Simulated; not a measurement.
## What DFT gives for Zn$_{4}$F$_{7}$

```
CELL_PARAMETERS angstrom
4.84196 0.06566 0.03659
0.06566 4.63976 -0.07887
0.04875 -0.10507 6.33862
ATOMIC_POSITIONS crystal
Zn 0.00444 0.99443 0.99806
Zn 0.97829 0.97355 0.50109
Zn 0.51313 0.50587 0.26003
Zn 0.47997 0.48902 0.74203
F 0.30365 0.32749 0.97930
F 0.27964 0.31838 0.50572
F 0.20866 0.79151 0.74819
F 0.69131 0.68597 0.99923
F 0.71703 0.75042 0.50478
F 0.80576 0.19444 0.25563
F 0.79896 0.15631 0.74934
```

The numbers come from plane-wave PAW DFT: r2SCAN, no spin polarisation, 500 eV, 4×4×3 (shifted by 0.5, 0.5, 0.5 steps) k points, fermi-dirac occupations (width 0.1 eV). Nothing was relaxed. The cell carries a charge of +1 e on a uniform background.

What do density and ELF say about some of the short contacts?

Zn–F at 1.66 Å: least valence density 1.09 e/Å³ and ELF 0.21 there. Both are smooth PAW fields, read partly inside the augmentation spheres.

Where is the largest force?

The largest is on F9: 6.88 eV/Å, components (-4.80, -4.83, -1.01). It makes 169° with the line to a nearest neighbour, Zn2 at 1.66 Å, pointing away from it.

What is the band gap?

The gap on the k mesh is 2.76 eV; the mesh may miss the band edges, so the true gap of this level can be smaller.

Which orbitals make up the band edges?

Within 0.7 eV of the edges, the states project mainly on F p (55 %) and Zn d (43 %) below the gap and on Zn s (65 %) and F p (13 %) above it.

Origin: a cell with a point defect, so it need not be a known compound. Caveats: an odd or shifted mesh can miss the band edges, so this level's true gap may be smaller; atoms or cell far from equilibrium; charged cell with a uniform background.

Cost: the run behind this (11 atoms in its input) needed 83 s on one thread (processor not recorded). The program was a development build.
